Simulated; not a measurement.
Computed with DFT PBE, scalar-relativistic, plane waves, PAW. Settings: cutoff 420 eV, Γ-centred meshes spaced at most about 0.3 Å⁻¹, and about 0.25 Å⁻¹ or finer for metals (2π included), Gaussian smearing. No spin polarisation.

These are static total energies at zero pressure.

Two relaxed structures of TiAl2N3:

A.

Space group P3m1 (No. 156). a = 3.150 Å, b = 3.150 Å, c = 7.827 Å, α = 90.00°, β = 90.00°, γ = 120.00°
| atom | site | symmetry | x | y | z |
| --- | --- | --- | --- | --- | --- |
| Ti | 1a | 3m. | 0.0000 | 0.0000 | 0.3299 |
| Al | 1b | 3m. | 0.3333 | 0.6667 | 0.9970 |
| Al | 1c | 3m. | 0.6667 | 0.3333 | 0.6744 |
| N | 1a | 3m. | 0.0000 | 0.0000 | 0.0705 |
| N | 1c | 3m. | 0.6667 | 0.3333 | 0.4273 |
| N | 1b | 3m. | 0.3333 | 0.6667 | 0.7509 |

B.

Space group P-3m1 (No. 164). a = 2.906 Å, b = 2.906 Å, c = 7.266 Å, α = 90.00°, β = 90.00°, γ = 120.00°
```tsv
atom	site	symmetry	x	y	z
Ti	1b	-3m.	0.0000	0.0000	0.5000
Al	2d	3m.	0.6667	0.3333	0.8378
N	2d	3m.	0.3333	0.6667	0.6813
N	1a	-3m.	0.0000	0.0000	0.0000
```

Question: Which would you expect to be lower, and how large is the difference?

Answer: B is lower, by 21 meV/atom. A has Ti and Al ordered on zinc blende sites, space group P3m1 (No. 156), 11.2 Å³/atom and no gap on its mesh; B has Ti and Al ordered on rock salt sites, space group P-3m1 (No. 164), 8.9 Å³/atom and no gap. Counting N atoms around Al and Ti (those within 1.25 times the shortest such distance or 1.15 times the sum of covalent radii), A has Ti 4, Al 4 and B has Ti 6, Al 6. The denser one is the lower, and pressure would at first widen the difference. In A, Ti has 4 N at 1.97–2.03 Å; around Al on its first site lie 4 N at 1.91–1.93 Å; N on its first site has 3 Al at 1.91 Å and 1 Ti at 2.03 Å; 3 more sites not described. In B, Ti has 6 N at 2.13 Å, 6 Ti at 2.91 Å and 6 Al at 2.97 Å; Al has 6 N at 2.03–2.05 Å, 9 Al at 2.89–2.91 Å and 3 Ti at 2.97 Å; around N on a site of symmetry 3m lie 3 Al at 2.03 Å and 3 Ti at 2.13 Å; 1 more site not described. Both come from invented guesses. Shaken at random and relaxed again, A came back.

The k mesh leaves some 4 meV/atom of noise in the energy of each metallic cell. Cells without such a test can be saddle points.
